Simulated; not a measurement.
The system is PtS.

```
CELL_PARAMETERS angstrom
0.00000 2.89541 2.89541
2.89541 0.00000 2.89541
2.89541 2.89541 0.00000
ATOMIC_POSITIONS crystal
Pt 0.00000 0.00000 0.00000
S 0.25000 0.25000 0.25000
```

The cell comes from a database or a generator and needn't be the stable form of this composition.

Base run:

| Item | Value |
| --- | --- |
| Program | unnamed code |
| Functional | r2SCAN |
| Potentials or basis | built-in PAW |
| Cutoff | 500 eV (not typed: the program's choice for these potentials) |
| k mesh | 6 × 6 × 6 |
| Occupations | gaussian, width 0.05 eV |
| Spin | collinear spin, ferromagnetic start |
| Starting moments | [0.5, 0.0] μB |

Its results: pressure -16.2 GPa.

Task: The run is repeated on the same cell with these changes: moments at the start from [0.5, 0.0] to [3.0, 0.0]; fixed moment from none to 3 μB. What comes out?

Result: Pressure -3.8 GPa; site moments Pt +1.40; S +0.82 μB.

Caveats: the magnetic or orbital state may not be the lowest; the PAW data sets come from PBE, with cores solved anew for the run's functional, which leaves a small shift of forces and pressure; so large a pressure means that the cell lies far from this level's equilibrium, or that cutoff or potentials fall short (some runs); the starting moments weren't kept (some runs); the total moment is fixed, so each spin has its own Fermi level (some runs); the thresholds are loose for stress (some runs).

Run times: of two timed runs behind this (r2SCAN single point; inputs of 2 atoms), the shorter took 6.6 s of wall time and the longer 7.2 s, on 2 threads of Arm Neoverse V1. Launch command: `dft run input.yaml --threads 2 --pin off --max-ram 5632MiB --backend cpu --events-out ev --progress --plain --runs-dir out`. The hosts were shared, and the program was a development build.
